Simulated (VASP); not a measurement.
The system is CrF2.

```xyz
3
Lattice="2.6821 -1.6442 0.0000 2.6821 1.6442 0.0000 -0.0026 0.0000 3.7823" Properties=species:S:1:pos:R:3 pbc="T T T"
Cr    0.0000    0.0000    0.0000
F     3.6893    0.0000    1.0927
F     1.6723    0.0000    2.6896
```

The cell comes from a database or a generator and needn't be the stable form of this composition.

Base run:

| Quantity | Value |
| --- | --- |
| Program | VASP 6.6.1 |
| Functional | PBE |
| Potentials or basis | VASP PAW PBE potentials, release 64 (Cr_pv, F) |
| Cutoff | 520 eV |
| k mesh | 7 × 7 × 5 |
| Occupations | gaussian, width 0.05 eV |
| Spin | collinear spin, ferromagnetic start |
| Starting moments | [3.0, 0.0, 0.0] μB |
| Hubbard terms | Cr d U = 2 eV |

Its results: pressure 9.7 GPa; site moments Cr +3.74; F +0.03 μB; largest force 1.360 eV/Å.

Q: The run is repeated on the same cell with these changes: fixed moment from none to 3 μB. What comes out?

A: Pressure 5.0 GPa; site moments Cr +2.85; F +0.01 μB; largest force 1.597 eV/Å.

Caveats: a cell with one magnetic atom can't hold antiferromagnetic order, which such compounds often take; forces of over 1 eV/Å show positions far from the minimum, so gaps and moduli don't describe the material at rest; the total moment is fixed, so each spin has its own Fermi level (some runs).

Cost: of two timed runs behind this (PBE+U single point; inputs of 3 atoms), the shorter took 46 s of wall time and the longer 60 s, on one MPI rank of AMD EPYC 9R45 (Zen 5). Launch command: `mpirun -np 1 vasp_std > vasp.out`. The hosts were shared, so the times are rough.
